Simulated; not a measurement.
⁷³Ge nuclear quadrupole resonance in TiGe₂

Cell: a structure deposited in the COD whose atoms were relaxed with PBE, the cell held.

Space group Fddd:1 (No. 70); a = 5.0300, b = 8.5940, c = 8.8640 Å.

```csv
site,Wyckoff,site symmetry,x,y,z
Ti,8a,222,0.0000,0.0000,0.0000
Ge,16g,..2,0.5000,0.5000,0.6700
```

One atom of each set is listed; the run and its k-mesh use a cell of 6 atoms with edges of 6.17, 5.10, 4.98 Å.

Method: Kohn–Sham DFT, LDA, plane waves and PAW, scalar-relativistic, 420 eV cutoff, Γ-centred 12×12×12 k-points, Fermi–Dirac smearing 0.05 eV.

⁷³Ge: I = 9/2, Q = -196.0 mb (year-2017 value). Static lattice, zero field.

(1) At which frequencies do the ⁷³Ge NQR lines lie?

Results:

(1) For I = 9/2 and η = 0 the lines are |C_Q|/24 times 1, 2, 3 and 4; η shifts the lowest up most. At large η the states mix, and weaker lines appear at sums of the main ones; lines under 5 % of the strongest are left out.

```tsv
site	atoms	V_zz (10²¹ V/m²)	C_Q (MHz)	η	line frequencies (MHz)
Ge	4	-12.16	57.6	0.26	3.57, 4.53, 7.11, 8.11, 9.55
```

At this cell the LDA pressure is -5 GPa (principal stresses up to 10 GPa in size), so with LDA the cell would shrink if it were relaxed. With no gap above 0.1 eV, as in a metal, the gradients converge slowly in k; expect changes of a tenth or more on a denser mesh.

Run time: the run behind this (6 atoms in its input) took 82 s on one thread of Intel Xeon Platinum 8488C (Sapphire Rapids), with a peak memory of 1.1 GiB. Launch command: `dft run input.yaml --threads 1 --pin off --max-ram 3072MiB --backend cpu --events-out ev --progress --plain --runs-dir out`. The host was shared with other jobs. The program was a development build.
